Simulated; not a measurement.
A 6-atom cell of MgCdF4 built on the fluorite structure (relaxed group R-3m) was relaxed with 3 functionals in a plane-wave code, cell and atoms free, the symmetry of the start kept (meshes: PBE 8×8×8, r2SCAN 8×8×8, PBEsol 8×8×8). Note: simulated data, non-magnetic, for a generated structure that need not be the stable one.

The r2SCAN result:
```cif
data_structure
_symmetry_space_group_name_H-M 'R-3m:H'
_symmetry_Int_Tables_number 166
_cell_length_a 3.6957
_cell_length_b 3.6957
_cell_length_c 17.5652
_cell_angle_alpha 90.000
_cell_angle_beta 90.000
_cell_angle_gamma 120.000
_cell_volume 207.77
loop_
_atom_site_label
_atom_site_type_symbol
_atom_site_symmetry_multiplicity
_atom_site_Wyckoff_symbol
_atom_site_fract_x
_atom_site_fract_y
_atom_site_fract_z
_atom_site_occupancy
Cd1 Cd 3 a 0.00000 0.00000 0.00000 1
F1 F 6 c 0.33333 0.66667 0.79806 1
F2 F 6 c 0.66667 0.33333 0.71588 1
Mg1 Mg 3 b 0.66667 0.33333 0.83333 1
```

It is trigonal, R-3m (No. 166); a = 3.696 Å, c = 17.565 Å in the conventional setting, 11.54 Å³ an atom. Cd is surrounded by 8 F at 2.30–2.31 Å; F is surrounded by 3 Mg at 2.22 Å and 1 Cd at 2.31 Å; F is surrounded by 1 Mg at 2.06 Å and 3 Cd at 2.30 Å; Mg is surrounded by 8 F at 2.06–2.22 Å.

Problem. How does the cell change with PBE?

Solution. a = 3.765 Å, c = 17.768 Å; the volume differs by +5.0 % from r2SCAN's. Cd is surrounded by 8 F at 2.33–2.34 Å; F is surrounded by 3 Mg at 2.26 Å and 1 Cd at 2.33 Å; F is surrounded by 1 Mg at 2.08 Å and 3 Cd at 2.34 Å (further sites aren't listed).

Problem. What lattice does PBEsol give?

Solution. a = 3.696 Å, c = 17.608 Å; the volume differs by +0.3 % from r2SCAN's. Cd has 8 F at 2.30–2.31 Å; F has 3 Mg at 2.22 Å and 1 Cd at 2.31 Å; F has 1 Mg at 2.07 Å and 3 Cd at 2.30 Å (further sites aren't listed).

Problem. Held at the r2SCAN cell, what mean stress does PBE find, and does its sign point to its own minimum?

Solution. Yes. PBE +5.31 GPa, and its relaxed volume is +5.0 % from r2SCAN's. Compression counts positive, so a positive stress asks for a larger cell.

Wall-clock times with 6 atoms in the input: PBE band structure, 4.1 s; PBEsol relaxation, 16 s; PBE relaxation, 26 s; r2SCAN relaxation, 32 s. They ran on 4 threads of Arm Neoverse V1. Launch command: `dft run input.yaml --threads 4 --pin off --max-ram 6451MiB --backend cpu --events-out ev --progress --plain --runs-dir out`. This isn't a like-for-like benchmark. The hosts were shared with other jobs. The program was a development build.
